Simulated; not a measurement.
Computed properties of In₂GaAs₃ (ordering on zincblende)

All numbers come from an electronic-structure code. No magnetic order. The prototype was imposed, so other structures may be more stable.

An ordered 6-atom cell of In₂GaAs₃ on the zincblende lattice (P3m1), relaxed with r2SCAN. It is trigonal, P3m1 (No. 156); a = 4.220 Å, c = 10.347 Å in the conventional setting, 26.60 Å³ an atom. Ga has 4 As at 2.45–2.55 Å; In has 4 As at 2.61–2.65 Å; In has 4 As at 2.61–2.63 Å; As has 3 Ga at 2.55 Å and 1 In at 2.65 Å; As has 4 In at 2.61–2.63 Å; As has 1 Ga at 2.45 Å and 3 In at 2.61 Å.

Relaxed lattice by functional, symmetry kept:
```tsv
functional	k mesh	a (Å)	c (Å)	volume (Å³/atom)
PBE	6×6×2	4.276	10.487	27.67
r2SCAN	6×6×2	4.220	10.347	26.60
```

Gaps on the r2SCAN cell, each the least over its mesh and the special points:
```csv
level,k mesh,gap (eV),kind,edges,least direct gap (eV)
PBE,12×12×4,0,–,–,–
PBE+SOC,12×12×4,0.04,direct,Γ–A (0.10),0.04
r2SCAN,12×12×4,0.05,direct,Γ,0.05
HSE06,6×6×2,0.34,direct,Γ,0.34
```
All runs use a smearing of 0.02 eV.
Wave cutoffs: 420 eV, 500 eV (r2SCAN).
Points off the special ones are mesh points or PBE's searched band edges, reused at the other levels. Gaps under 0.1 eV (PBE+SOC, r2SCAN) can't be told from a closed one: the bands may be in normal order or already inverted, which a gap's size doesn't show.

With HSE06 the gap is 0.34 eV and direct, at Γ. With PBE+SOC the gap is 0.04 eV and direct, at Γ–A (0.10 of the way from Γ). (With 0.02 eV of smearing so small a gap leaves both edges partly filled, and it could close between the points sampled.) With so small a gap spin-orbit coupling can invert the bands, which the size of the gap doesn't show: the edges may have crossed and parted again.

The levels disagree on the kind of gap: direct with PBE+SOC, r2SCAN, HSE06; zero gap with PBE.

Only the levels marked +SOC include spin-orbit coupling.

The meshes of the hybrids are coarse, so their gaps aren't converged to the digits shown.

Cost: 6 timed runs behind this (inputs of 6 atoms) took 32 s to 6.3 min of wall time each (median 43 s), on 4 threads of AMD EPYC (Zen 3). Among them: PBE relaxation, 32 s; PBE band structure, 36 s; r2SCAN single point, 43 s; r2SCAN relaxation, 43 s; HSE06 single point, 6.3 min. Launch command: `dft run input.yaml --threads 4 --pin off --max-ram 6451MiB --backend cpu --events-out ev --progress --plain --runs-dir out`. Each time covers all that its run computed. The hosts were shared, so the times are rough. The program was a development build.
